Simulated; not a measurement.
Crystal: PtRh.

```
Rh Pt
1.0
     0.00000    2.58333    2.58333
     2.58333    0.00000    2.58333
     2.58333    2.58333    0.00000
Rh Pt
1 1
Direct
  0.50000 0.50000 0.50000
  0.00000 0.00000 0.00000
```

The cell was built by a generator and needn't be a form met in nature.

Base run:

| Quantity | Value |
| --- | --- |
| Program | unnamed code |
| Functional | PBEsol |
| Potentials or basis | built-in PAW |
| Cutoff | 420 eV (not typed: the program's choice for these potentials) |
| k mesh | 9 × 9 × 9 |
| Occupations | fermi-dirac, width 0.05 eV |
| Spin | no spin polarisation |
| Hubbard terms | Pt d U = 5 eV, Rh d U = 5 eV |

Its results: band gap on the k mesh none (metal or under the smearing width); pressure -4.2 GPa.

The run is repeated on the same cell with these changes: hubbard terms from Pt d U = 5 eV, Rh d U = 5 eV to Pt d U = 2 eV, Rh d U = 2 eV. What comes out?

Band gap on the k mesh none (metal or under the smearing width); pressure -8.0 GPa.

Caveats: U without spin polarisation on a metal has little footing; the PAW data sets come from PBE, with cores solved anew for the run's functional, which leaves a small shift of forces and pressure; the U is typed as a test and isn't derived for this compound.

Cost: of two timed runs behind this (inputs of 2 atoms), the shorter needed 2.5 s of wall time and the longer 3.3 s, on 2 threads of Intel Xeon Platinum 8488C (Sapphire Rapids). Launch command: `dft run input.yaml --threads 2 --pin off --max-ram 5632MiB --backend cpu --events-out ev --progress --plain --runs-dir out`. The hosts were shared, and the program was a development build.
